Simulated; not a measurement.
**A sheet of GaN under strain**

A free-standing layer, 2 atoms in a cell of 3.206 × 3.206 Å at 120° (honeycomb type), 0.00 Å between its outer nuclei, built from a prototype, its stability not tested in these runs. The program: PBE+D3(BJ), PAW, 420 eV, 12×12×1 mesh. It is strained by x per cent equally along both axes, atoms relaxed; y is the tensile stress along x per length. Symmetry keeps the layer flat. The small cell can't ripple, as a free sheet would under compression.

| x (%) | y (N/m) |
| --- | --- |
| -4.0 | -10.12 |
| -2.0 | -4.49 |
| 0.0 | -0.01 |
| 2.0 | 3.51 |
| 4.0 | 6.24 |
| 7.0 | ? |

**Question.** Fit y = c1 x + c2 x² to the other rows, give the stiffness, and predict the missing row.

**Answer.** Least squares on the rows shown. y = 2.036 x − 0.1213 x². The stiffness C11 + C12 is 100 c1 = 204 N/m. At x = 7.0 the fit asked for gives 8.31 N/m. The run gave 9.13 N/m, so the fit is 0.82 N/m too low, 4.3 % of the span of the series, against an rms of 0.05 N/m on the fitted rows. The row lies outside the fitted range. With a term in x³ added, a fit to the same known rows predicts 9.24 N/m, so most of the miss is curvature that the known rows already hold.

Wall-clock times with 2 atoms in the input, where recorded: PBE+D3(BJ) relaxation (5 runs), 19 to 24 s each; PBE+D3(BJ) cell relaxation, 27 s. They ran on one thread of AMD EPYC 7R43 (Zen 3). Each time covers all that its run computed. The hosts were shared with other jobs. The program was a development build.
